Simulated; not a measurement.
An input (plane waves, PAW) for EuCo₂As₂ (ThCr2Si2-type structure) that has something wrong with it:

```yaml
crystal:
  lattice:
    - [-1.9831335313, 1.9831335313, 5.6844303839]
    - [1.9831335313, -1.9831335313, 5.6844303839]
    - [1.9831335313, 1.9831335313, -5.6844303839]
  atoms:
    - { symbol: Eu, position: [0.0, 0.0, 0.0], spin: 7.0 }
    - { symbol: Co, position: [0.75, 0.25, 0.5], spin: 1.5 }
    - { symbol: Co, position: [0.25, 0.75, 0.5], spin: 1.5 }
    - { symbol: As, position: [0.3567964686, 0.3567964686, 0.0] }
    - { symbol: As, position: [0.6432035314, 0.6432035314, 0.0] }
basis:
  ecutwfc: 420
  ecutrho_ratio: 4
kpoints:
  mp_grid: { grid: [10, 10, 10] }
hamiltonian:
  xc: pbe
  hubbard: { sites: [{ species: Eu, l: f, u_eff: 6.0 }] }
scf:
  occupations: { method: fermi_dirac, width: 0.3 }
  n_extra_bands: 0
  max_iter: 50
output:
  forces: true
  stress: true
magnetization:
  spin_polarized: true
```

Launched as:
```sh
dft run input.yaml --threads 4 --pin off --max-ram 7168MiB --backend cpu --events-out ev --progress --plain --runs-dir out
```

Question: What is wrong with it?

Answer: Too few bands. Against the sound input: scf.n_extra_bands: 0; scf.occupations: {"method": "gaussian", "width": 0.05} → {"method": "fermi_dirac", "width": 0.3} (the cap on iterations is only a precaution).

What the program printed:

```
Error: inconsistent input (scf.n_extra_bands): n_bands = 41 cannot host the net starting moment |Σ_I m_I| = 10.0000 μB: with N_el = 81 the majority spin channel must hold (N_el + |M|)/2 = 45.5000 electrons at no more than one per band — at least 46 bands (41 bands cap the reachable moment at 2·n_bands − N_el = 1.0000 μB); raise scf.n_extra_bands until at least 46 bands are solved (omitted, it auto-derives to 58)
```

The input was refused before any iteration. Cost: 0.11 s on 4 threads of Arm Neoverse V2 (shared host), peak memory 0.093 GiB. The run before the change (PBE+U (U_eff = 6 eV on Eu 4f), 420 eV, 10×10×10 mesh) gave:

```tsv
run	P (GPa)	gap on the mesh (eV)	cell moment (μB)	largest force component (eV/Å)
sound	0.0	metal	8.25	0.008
```

The two runs also differ in their start: the sound one had the moments 7.64, 0.61, 0.61, 0.00, 0.00 μB typed, and went on from the state of an earlier run.

The compound is reported in the structure type of the start.

Of that run: With a Hubbard U or exact exchange the result depends on the state in which the open shell ends, and a lower one can't be excluded.
